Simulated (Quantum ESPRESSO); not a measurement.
# stanene, 1 layer: a series in biaxial strain, part 7 of 8

Wanted: a table for stanene, 1 layer against biaxial strain, and what can be fitted to it.

Quantum ESPRESSO 7.5; plane-wave DFT, PBE, GBRV ultrasoft pseudopotentials.

So far. Step 12 (Relaxation with pw.x, 3 %): The relaxation lowers the energy by 5 meV an atom. Step 13 (Self-consistent run, 3 %): By band count these two levels touch or overlap: there is no gap, and they are no band edges.

## 14. SCF with pw.x, 3 %

Level of this step: plane-wave DFT, PBE, PseudoDojo fully relativistic norm-conserving pseudopotentials (Quantum ESPRESSO 7.5).

m7.soc.in reads:

```
&control
  prefix = 'm7.soc'
  outdir = './out'
  pseudo_dir = './pseudo'
  calculation = 'scf'
  tprnfor = .true.
/
&system
  ibrav = 0
  nat = 2
  ntyp = 1
  ecutwfc = 64
  ecutrho = 256
  occupations = 'smearing'
  smearing = 'fd'
  degauss = 0.002
  noncolin = .true.
  lspinorb = .true.
  nbnd = 34
/
&electrons
  conv_thr = 1e-07
  mixing_beta = 0.4
  electron_maxstep = 120
  mixing_mode = 'plain'
/
ATOMIC_SPECIES
  Sn  118.7100  Sn.dojo-fr-pbe-0.4-standard.upf
CELL_PARAMETERS angstrom
  4.73470150431000 0.00000000000000 0.00000000000000
  -2.36735075267000 4.10037178234000 0.00000000000000
  0.00000000000000 0.00000000000000 15.85000000000000
ATOMIC_POSITIONS crystal
  Sn  0.666666666700 0.333333333300 0.475668031200
  Sn  0.333333333300 0.666666666700 0.524331968800
K_POINTS automatic
  6 6 1 0 0 0
```

The run is started by

```
> OMP_NUM_THREADS=1 mpirun -n 4 pw.x -nk 2 -in m7.soc.in > m7.soc.out
```

What it wrote:

```text
[banner, memory and clock lines left out]
Program PWSCF v.7.5 starts
[...]
Message from routine setup:
[...]
number of electrons       =        28.00
     number of Kohn-Sham states=           34
     kinetic-energy cutoff     =      64.0000  Ry
     charge density cutoff     =     256.0000  Ry
[...]
number of k points=     7  Fermi-Dirac smearing, width (Ry)=  0.0020
[...]
Dense  grid:   143733 G-vectors     FFT dimensions: (  45,  45, 160)
[...]
negative rho (up, down):  4.790E-06 0.000E+00
     Starting wfcs are   36 randomized atomic wfcs
[...]
negative rho (up, down):  1.162E-07 0.000E+00
[...]
estimated scf accuracy    <       0.02734021 Ry
[...]
estimated scf accuracy    <       0.00680381 Ry
[...]
estimated scf accuracy    <       0.00024298 Ry
[...]
estimated scf accuracy    <       0.00003229 Ry
[...]
estimated scf accuracy    <       0.00000492 Ry
[...]
estimated scf accuracy    <       0.00000023 Ry
[...]
the Fermi energy is    -1.5665 ev
!    total energy              =    -315.01203685 Ry
     estimated scf accuracy    <       0.00000005 Ry
     smearing contrib. (-TS)   =      -0.00022063 Ry
     internal energy E=F+TS    =    -315.01181622 Ry
[...]
one-electron contribution =    -651.65864582 Ry
     hartree contribution      =     332.44879759 Ry
     xc contribution           =     -87.93105048 Ry
     ewald contribution        =      92.12908249 Ry
     convergence has been achieved in   7 iterations
[...]
Total force =     0.001075     Total SCF correction =     0.000987
[...]
```

The job ended after 38 s (4 MPI ranks of Arm Neoverse V1, shared host; peak memory 0.9 GiB).

Numbers from this step:

| Item | Value |
| --- | --- |
| free energy | -4285.9571 eV |
| energy at zero smearing | -4285.9556 eV |
| Fermi energy | -1.567 eV |
| valence top, on the run's zero | -1.562 eV |
| conduction bottom, on the run's zero | -1.656 eV |

By band count these two levels touch or overlap: there is no gap, and they are no band edges.

## 15. Relaxation with pw.x, 4 %

Level of this step: plane-wave DFT, PBE, GBRV ultrasoft pseudopotentials (Quantum ESPRESSO 7.5).

m8.relax.in reads:

```
&control
  prefix = 'm8.relax'
  outdir = './out'
  pseudo_dir = './pseudo'
  nstep = 40
  forc_conv_thr = 0.0003
  calculation = 'relax'
  tstress = .true.
/
&system
  ibrav = 0
  nat = 2
  ntyp = 1
  ecutwfc = 50
  ecutrho = 250
  occupations = 'smearing'
  smearing = 'fd'
  degauss = 0.002
/
&electrons
  conv_thr = 1e-09
  mixing_beta = 0.4
  electron_maxstep = 120
  mixing_mode = 'plain'
/
&ions
/
ATOMIC_SPECIES
  Sn  118.7100  sn_pbe_v1.4.uspp.F.UPF
CELL_PARAMETERS angstrom
  4.78066948008000 0.00000000000000 0.00000000000000
  -2.39033474056000 4.14018121712000 0.00000000000000
  0.00000000000000 0.00000000000000 15.85000000000000
ATOMIC_POSITIONS crystal
  Sn  0.666666666700 0.333333333300 0.471501985900
  Sn  0.333333333300 0.666666666700 0.528498014100
K_POINTS automatic
  6 6 1 0 0 0
```

The run is started by

```
> OMP_NUM_THREADS=1 mpirun -n 4 pw.x -nk 2 -in m8.relax.in > m8.relax.out
```

What it wrote:

```text
[banner, memory and clock lines left out]
Program PWSCF v.7.5 starts
[...]
Message from routine setup:
[...]
number of electrons       =        28.00
     number of Kohn-Sham states=           18
     kinetic-energy cutoff     =      50.0000  Ry
     charge density cutoff     =     250.0000  Ry
[...]
number of k points=     7  Fermi-Dirac smearing, width (Ry)=  0.0020
[...]
Dense  grid:   141283 G-vectors     FFT dimensions: (  45,  45, 160)
[...]
negative rho (up, down):  3.596E-04 0.000E+00
     Starting wfcs are   18 randomized atomic wfcs
[...]
negative rho (up, down):  2.550E-04 0.000E+00
[...]
estimated scf accuracy    <       2.23661537 Ry
[...]
negative rho (up, down):  2.695E-04 0.000E+00
[...]
estimated scf accuracy    <       0.19418608 Ry
[...]
negative rho (up, down):  3.476E-04 0.000E+00
[...]
estimated scf accuracy    <       0.01742361 Ry
[...]
negative rho (up, down):  3.715E-04 0.000E+00
[...]
estimated scf accuracy    <       0.00788029 Ry
[...]
negative rho (up, down):  3.978E-04 0.000E+00
[...]
estimated scf accuracy    <       0.00015376 Ry
[...]
negative rho (up, down):  4.104E-04 0.000E+00
[...]
estimated scf accuracy    <       0.00049818 Ry
[...]
negative rho (up, down):  4.201E-04 0.000E+00
[...]
estimated scf accuracy    <       0.00001655 Ry
[...]
negative rho (up, down):  4.230E-04 0.000E+00
[...]
estimated scf accuracy    <       0.00000105 Ry
[...]
negative rho (up, down):  4.247E-04 0.000E+00
[...]
estimated scf accuracy    <       0.00000004 Ry
[...]
negative rho (up, down):  4.257E-04 0.000E+00
[...]
estimated scf accuracy    <       0.00000005 Ry
[...]
negative rho (up, down):  4.269E-04 0.000E+00
[...]
the Fermi energy is    -1.6775 ev
!    total energy              =    -318.42046159 Ry
     estimated scf accuracy    <          4.2E-10 Ry
     smearing contrib. (-TS)   =      -0.00031142 Ry
     internal energy E=F+TS    =    -318.42015017 Ry
[...]
one-electron contribution =    -650.14587685 Ry
     hartree contribution      =     332.96902122 Ry
     xc contribution           =     -85.80987774 Ry
     ewald contribution        =      84.56658320 Ry
     convergence has been achieved in  11 iterations
     negative rho (up, down):  4.269E-04 0.000E+00
[...]
Total force =     0.014548     Total SCF correction =     0.000033
[...]
negative rho (up, down):  4.269E-04 0.000E+00
[...]
negative rho (up, down):  4.265E-04 0.000E+00
[...]
negative rho (up, down):  4.265E-04 0.000E+00
[...]
estimated scf accuracy    <       0.00000132 Ry
[...]
negative rho (up, down):  4.268E-04 0.000E+00
[...]
estimated scf accuracy    <       0.00000031 Ry
[...]
negative rho (up, down):  4.268E-04 0.000E+00
[...]
estimated scf accuracy    <       0.00000001 Ry
[...]
negative rho (up, down):  4.268E-04 0.000E+00
[...]
estimated scf accuracy    <          4.0E-09 Ry
[...]
negative rho (up, down):  4.267E-04 0.000E+00
[...]
the Fermi energy is    -1.6735 ev
!    total energy              =    -318.42066011 Ry
     estimated scf accuracy    <          7.2E-10 Ry
     smearing contrib. (-TS)   =      -0.00031516 Ry
     internal energy E=F+TS    =    -318.42034495 Ry
[...]
one-electron contribution =    -650.73595831 Ry
     hartree contribution      =     333.25509090 Ry
     xc contribution           =     -85.81153714 Ry
     ewald contribution        =      84.87205960 Ry
     convergence has been achieved in   5 iterations
     negative rho (up, down):  4.267E-04 0.000E+00
[...]
Total force =     0.012886     Total SCF correction =     0.000139
[...]
negative rho (up, down):  4.267E-04 0.000E+00
[...]
WARNING: bfgs curvature condition failed, Theta= 0.903
[...]
negative rho (up, down):  4.260E-04 0.000E+00
[...]
negative rho (up, down):  4.259E-04 0.000E+00
[...]
estimated scf accuracy    <       0.00000126 Ry
[...]
negative rho (up, down):  4.263E-04 0.000E+00
[...]
estimated scf accuracy    <       0.00000030 Ry
[...]
negative rho (up, down):  4.262E-04 0.000E+00
[...]
estimated scf accuracy    <       0.00000001 Ry
[...]
negative rho (up, down):  4.262E-04 0.000E+00
[...]
estimated scf accuracy    <          3.6E-09 Ry
[...]
negative rho (up, down):  4.262E-04 0.000E+00
[...]
estimated scf accuracy    <          5.6E-10 Ry
[...]
negative rho (up, down):  4.261E-04 0.000E+00
[...]
estimated scf accuracy    <          1.7E-10 Ry
[...]
negative rho (up, down):  4.261E-04 0.000E+00
[...]
the Fermi energy is    -1.6696 ev
!    total energy              =    -318.42084956 Ry
     estimated scf accuracy    <          1.1E-11 Ry
     smearing contrib. (-TS)   =      -0.00032632 Ry
     internal energy E=F+TS    =    -318.42052325 Ry
[...]
one-electron contribution =    -651.37986258 Ry
     hartree contribution      =     333.56791865 Ry
     xc contribution           =     -85.81343485 Ry
     ewald contribution        =      85.20485553 Ry
     convergence has been achieved in   7 iterations
     negative rho (up, down):  4.261E-04 0.000E+00
[...]
Total force =     0.010955     Total SCF correction =     0.000021
[...]
negative rho (up, down):  4.261E-04 0.000E+00
[...]
negative rho (up, down):  4.245E-04 0.000E+00
[...]
negative rho (up, down):  4.244E-04 0.000E+00
[...]
estimated scf accuracy    <       0.00000231 Ry
[...]
negative rho (up, down):  4.249E-04 0.000E+00
[...]
estimated scf accuracy    <       0.00000054 Ry
[...]
negative rho (up, down):  4.249E-04 0.000E+00
[...]
estimated scf accuracy    <       0.00000004 Ry
[...]
negative rho (up, down):  4.249E-04 0.000E+00
[...]
estimated scf accuracy    <          4.6E-09 Ry
[...]
negative rho (up, down):  4.249E-04 0.000E+00
[...]
estimated scf accuracy    <          1.0E-09 Ry
[...]
negative rho (up, down):  4.249E-04 0.000E+00
[...]
estimated scf accuracy    <          2.1E-10 Ry
[...]
negative rho (up, down):  4.249E-04 0.000E+00
[...]
the Fermi energy is    -1.6658 ev
!    total energy              =    -318.42108963 Ry
     estimated scf accuracy    <          1.3E-11 Ry
     smearing contrib. (-TS)   =      -0.00035914 Ry
     internal energy E=F+TS    =    -318.42073049 Ry
[...]
one-electron contribution =    -652.33746523 Ry
     hartree contribution      =     334.03540147 Ry
     xc contribution           =     -85.81629461 Ry
     ewald contribution        =      85.69762788 Ry
     convergence has been achieved in   7 iterations
     negative rho (up, down):  4.249E-04 0.000E+00
[...]
Total force =     0.009307     Total SCF correction =     0.000006
[...]
negative rho (up, down):  4.249E-04 0.000E+00
[...]
negative rho (up, down):  4.222E-04 0.000E+00
[...]
negative rho (up, down):  4.220E-04 0.000E+00
[...]
estimated scf accuracy    <       0.00002607 Ry
[...]
negative rho (up, down):  4.225E-04 0.000E+00
[...]
estimated scf accuracy    <       0.00000228 Ry
[...]
negative rho (up, down):  4.226E-04 0.000E+00
[...]
estimated scf accuracy    <       0.00000039 Ry
[...]
negative rho (up, down):  4.228E-04 0.000E+00
[...]
estimated scf accuracy    <       0.00000009 Ry
[...]
negative rho (up, down):  4.229E-04 0.000E+00
[...]
estimated scf accuracy    <          4.2E-09 Ry
[...]
negative rho (up, down):  4.230E-04 0.000E+00
[...]
estimated scf accuracy    <          5.4E-09 Ry
[...]
negative rho (up, down):  4.231E-04 0.000E+00
[...]
estimated scf accuracy    <          1.6E-10 Ry
[...]
negative rho (up, down):  4.232E-04 0.000E+00
[...]
the Fermi energy is    -1.6656 ev
!    total energy              =    -318.42141806 Ry
     estimated scf accuracy    <          1.4E-11 Ry
     smearing contrib. (-TS)   =      -0.00035781 Ry
     internal energy E=F+TS    =    -318.42106025 Ry
[...]
one-electron contribution =    -653.75645906 Ry
     hartree contribution      =     334.73401413 Ry
     xc contribution           =     -85.82070187 Ry
     ewald contribution        =      86.42208654 Ry
     convergence has been achieved in   8 iterations
     negative rho (up, down):  4.232E-04 0.000E+00
[...]
Total force =     0.009162     Total SCF correction =     0.000000
[...]
negative rho (up, down):  4.232E-04 0.000E+00
[...]
WARNING: bfgs curvature condition failed, Theta= 0.850
[...]
negative rho (up, down):  4.155E-04 0.000E+00
[...]
negative rho (up, down):  4.171E-04 0.000E+00
[...]
estimated scf accuracy    <       0.00001084 Ry
[...]
negative rho (up, down):  4.203E-04 0.000E+00
[...]
estimated scf accuracy    <       0.00000272 Ry
[...]
negative rho (up, down):  4.214E-04 0.000E+00
[...]
estimated scf accuracy    <       0.00000017 Ry
[...]
negative rho (up, down):  4.222E-04 0.000E+00
[...]
estimated scf accuracy    <       0.00000003 Ry
[...]
negative rho (up, down):  4.226E-04 0.000E+00
[...]
estimated scf accuracy    <          4.8E-09 Ry
[...]
negative rho (up, down):  4.229E-04 0.000E+00
[...]
estimated scf accuracy    <          1.8E-09 Ry
[...]
negative rho (up, down):  4.232E-04 0.000E+00
[...]
estimated scf accuracy    <          4.3E-11 Ry
[...]
negative rho (up, down):  4.233E-04 0.000E+00
[...]
estimated scf accuracy    <          4.9E-11 Ry
[...]
negative rho (up, down):  4.236E-04 0.000E+00
[...]
the Fermi energy is    -1.6586 ev
!    total energy              =    -318.42185867 Ry
     estimated scf accuracy    <          1.0E-11 Ry
     smearing contrib. (-TS)   =      -0.00025913 Ry
     internal energy E=F+TS    =    -318.42159954 Ry
[...]
one-electron contribution =    -655.80142641 Ry
     hartree contribution      =     335.73184215 Ry
     xc contribution           =     -85.82687384 Ry
     ewald contribution        =      87.47485856 Ry
     convergence has been achieved in   9 iterations
     negative rho (up, down):  4.236E-04 0.000E+00
[...]
Total force =     0.006087     Total SCF correction =     0.000008
[...]
negative rho (up, down):  4.236E-04 0.000E+00
[...]
negative rho (up, down):  4.025E-04 0.000E+00
[...]
negative rho (up, down):  4.080E-04 0.000E+00
[...]
estimated scf accuracy    <       0.00004425 Ry
[...]
negative rho (up, down):  4.170E-04 0.000E+00
[...]
estimated scf accuracy    <       0.00000921 Ry
[...]
negative rho (up, down):  4.209E-04 0.000E+00
[...]
estimated scf accuracy    <       0.00000046 Ry
[...]
negative rho (up, down):  4.230E-04 0.000E+00
[...]
estimated scf accuracy    <       0.00000003 Ry
[...]
negative rho (up, down):  4.242E-04 0.000E+00
[...]
estimated scf accuracy    <          4.7E-09 Ry
[...]
negative rho (up, down):  4.251E-04 0.000E+00
[...]
estimated scf accuracy    <          1.2E-09 Ry
[...]
negative rho (up, down):  4.256E-04 0.000E+00
[...]
estimated scf accuracy    <          1.8E-10 Ry
[...]
negative rho (up, down):  4.260E-04 0.000E+00
[...]
estimated scf accuracy    <          7.2E-11 Ry
[...]
negative rho (up, down):  4.266E-04 0.000E+00
[...]
the Fermi energy is    -1.6344 ev
!    total energy              =    -318.42199418 Ry
     estimated scf accuracy    <          5.2E-12 Ry
     smearing contrib. (-TS)   =      -0.00024995 Ry
     internal energy E=F+TS    =    -318.42174423 Ry
[...]
one-electron contribution =    -658.68248899 Ry
     hartree contribution      =     337.12080111 Ry
     xc contribution           =     -85.83496533 Ry
     ewald contribution        =      88.97490898 Ry
     convergence has been achieved in   9 iterations
     negative rho (up, down):  4.266E-04 0.000E+00
[...]
Total force =     0.002678     Total SCF correction =     0.000017
[...]
negative rho (up, down):  4.266E-04 0.000E+00
[...]
negative rho (up, down):  4.222E-04 0.000E+00
[...]
negative rho (up, down):  4.228E-04 0.000E+00
[...]
estimated scf accuracy    <       0.00000434 Ry
[...]
negative rho (up, down):  4.231E-04 0.000E+00
[...]
estimated scf accuracy    <       0.00000090 Ry
[...]
negative rho (up, down):  4.236E-04 0.000E+00
[...]
estimated scf accuracy    <       0.00000005 Ry
[...]
negative rho (up, down):  4.240E-04 0.000E+00
[...]
estimated scf accuracy    <          7.7E-09 Ry
[...]
negative rho (up, down):  4.242E-04 0.000E+00
[...]
estimated scf accuracy    <          1.4E-09 Ry
[...]
negative rho (up, down):  4.244E-04 0.000E+00
[...]
estimated scf accuracy    <          9.7E-10 Ry
[...]
negative rho (up, down):  4.245E-04 0.000E+00
[...]
estimated scf accuracy    <          1.1E-10 Ry
[...]
negative rho (up, down):  4.246E-04 0.000E+00
[...]
estimated scf accuracy    <          2.3E-11 Ry
[...]
negative rho (up, down):  4.246E-04 0.000E+00
[...]
estimated scf accuracy    <          1.9E-11 Ry
[...]
negative rho (up, down):  4.247E-04 0.000E+00
[...]
the Fermi energy is    -1.6419 ev
!    total energy              =    -318.42202846 Ry
     estimated scf accuracy    <          1.6E-12 Ry
     smearing contrib. (-TS)   =      -0.00025007 Ry
     internal energy E=F+TS    =    -318.42177839 Ry
[...]
one-electron contribution =    -657.82322848 Ry
     hartree contribution      =     336.70719623 Ry
     xc contribution           =     -85.83258783 Ry
     ewald contribution        =      88.52684169 Ry
     convergence has been achieved in  10 iterations
     negative rho (up, down):  4.247E-04 0.000E+00
[...]
Total force =     0.000068     Total SCF correction =     0.000011
[...]
negative rho (up, down):  4.247E-04 0.000E+00
[...]
```

Run time: 2 min. Hardware: 4 MPI ranks; peak memory 0.74 GiB; 7.8 min of CPU time.

Relaxation path:

| step | energy less that of the first step (eV) | largest force (eV/Å) |
| --- | --- | --- |
| 1 | 0.0000 | 0.2645 |
| 2 | -0.0027 | 0.2343 |
| 3 | -0.0053 | 0.1992 |
| 4 | -0.0085 | 0.1692 |
| 5 | -0.0130 | 0.1666 |
| 6 | -0.0190 | 0.1107 |
| 7 | -0.0209 | 0.0487 |
| 8 | -0.0213 | 0.0012 |

The atoms that moved most (Å):

| atom | dx | dy | dz | length |
| --- | --- | --- | --- | --- |
| Sn1 | 0.000 | 0.000 | 0.075 | 0.075 |
| Sn2 | 0.000 | 0.000 | -0.075 | 0.075 |

Final coordinates:

```xyz
2
Lattice="4.7807 0.0000 0.0000 -2.3903 4.1402 0.0000 0.0000 0.0000 15.8500" Properties=species:S:1:pos:R:3
Sn    2.3903    1.3801    7.5485
Sn    0.0000    2.7601    8.3015
```

The relaxation lowers the energy by 11 meV an atom.

Read from the output:

```
free energy             : -4332.3524 eV
energy at zero smearing : -4332.3507 eV
Fermi energy            : -1.642 eV
```

(Part 7 of 8 ends here.)

[Logs are printed without paths, hosts, clocks, repeated set-up lines and the standing remarks that a program may print on its own settings, such as how far it seeks lower states.]

[Hosts, paths, dates, database ids (printed as entryN), source tags and the programs' standing remarks are cut or masked in the printed files.]

[Maps of the electrostatic potential energy from the unnamed code leave out the sawtooth potential of an applied field or a dipole correction, so their vacuum need not be flat; planar profiles and work functions include it.]
